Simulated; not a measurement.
## What a trial cell of Sc2In relaxes into

Theory: DFT PBE, scalar-relativistic, plane waves, PAW. Cutoff 420 eV, Γ-centred k mesh, Gaussian smearing, no spin polarisation in the final step.

The start puts Sc2In on the fluorite structure type (Fm-3m, No. 225), with In in place of Ca, Sc in place of F, at a guessed volume.

```
Sc In
1.0
     0.00000    3.25129    3.25129
     3.25129    0.00000    3.25129
     3.25129    3.25129    0.00000
Sc In
2 1
Direct
  0.25000 0.25000 0.25000
  0.75000 0.75000 0.75000
  0.00000 0.00000 0.00000
```

Cell and atoms relax at zero pressure; the relaxation can't lower the symmetry of the start. After a coarse first stage the cell is made exact in the group found at 0.06 Å.

Energies over the elements count from the elements' standard structures at the same level, with no empirical corrections.

**Question.** What does it relax into?

**Answer.** It keeps Fm-3m (No. 225). The result has the fluorite structure. Conventional cell: a = 6.905 Å. Sc has 4 In at 2.99 Å and 6 Sc at 3.45 Å; around In lie 8 Sc at 2.99 Å.

```
Sc In
1.0
     0.00000    3.45257    3.45257
     3.45257    0.00000    3.45257
     3.45257    3.45257    0.00000
Sc In
2 1
Direct
  0.25000 0.25000 0.25000
  0.75000 0.75000 0.75000
  0.00000 0.00000 0.00000
```

**Question.** What are its volume, energy, density and gap?

**Answer.** The volume per atom is 27.44 Å³. The density is 4.13 g/cm³ and the energy over the elements is -0.05 eV/atom. The gap on the 12×12×12 mesh is 0 eV (a metal).

The final run used a 12×12×12 mesh on its 3-atom cell and 0.10 eV smearing. For metals, differences of a few meV/atom aren't resolved. Symmetry constrained the relaxation, so the result can be a saddle point.

Cost: 3 runs of about 0.96 core-minutes in all, on Intel Xeon Platinum 8259CL (Skylake/Cascade Lake) (shared hosts).